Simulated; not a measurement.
This Sc3SbP2 structure is the end of a relaxation. The cell was found from a structure generator's guess, not taken from experiment.

All numbers below come from DFT PBE, scalar-relativistic, plane waves, PAW. Cutoff 420 eV, Γ-centred mesh, Gaussian smearing, no spin polarisation.

```
CELL_PARAMETERS angstrom
3.70598 0.00000 0.00000
-1.85299 3.20947 0.00000
0.00000 0.00000 11.94287
ATOMIC_POSITIONS crystal
Sc 0.00000 0.00000 0.76100
Sc 0.00000 0.00000 0.23900
Sc 0.00000 0.00000 0.50000
Sb 0.00000 0.00000 0.00000
P 0.33333 0.66667 0.63819
P 0.66667 0.33333 0.36181
```

Energies over the elements count from the elements' standard structures at the same level, with no fitted energy shifts. The references include black phosphorus.

Question: What space group does it have?

Answer: P-3m1 (No. 164). Conventional cell: a = 3.706 Å, c = 11.943 Å. Sc on a site of symmetry 3m is surrounded by 3 P at 2.59 Å, 1 Sb at 2.85 Å and 1 Sc at 3.12 Å; Sc on a site of symmetry -3m has 6 P at 2.70 Å and 2 Sc at 3.12 Å; Sb has 2 Sc at 2.85 Å; around P lie 6 Sc at 2.59–2.70 Å.

Question: How far does it lie from the elements in energy?

Answer: −0.89 eV/atom. A negative formation energy is needed for stability but isn't enough: competing phases decide.

Question: Is it a metal?

Answer: Yes, bands cross the Fermi level on the 12×12×4 mesh.

The last run used a 12×12×4 mesh (in the run's order of axes) for its 6-atom cell and Gaussian smearing of 0.10 eV. These runs have no spin–orbit coupling, which can matter for Sb. The reference form of P is held partly by dispersion forces, which this level lacks. A later test with randomly moved atoms led to a structure 321 meV/atom lower, so this end is a saddle point or a shallow minimum.

Wall times with 6 atoms in the input, where recorded: PBE single point (2 runs), 4.3 to 18 s each; PBE cell relaxation (2 runs), 54 to 83 s each. They ran on one thread of Intel Xeon at 2.7 GHz. Launch command: `dft run input.yaml --threads 1 --pin off --max-ram 2560MiB --backend cpu --events-out ev --progress --plain --runs-dir out`. This isn't a like-for-like benchmark. The hosts were shared, and the program was a development build.
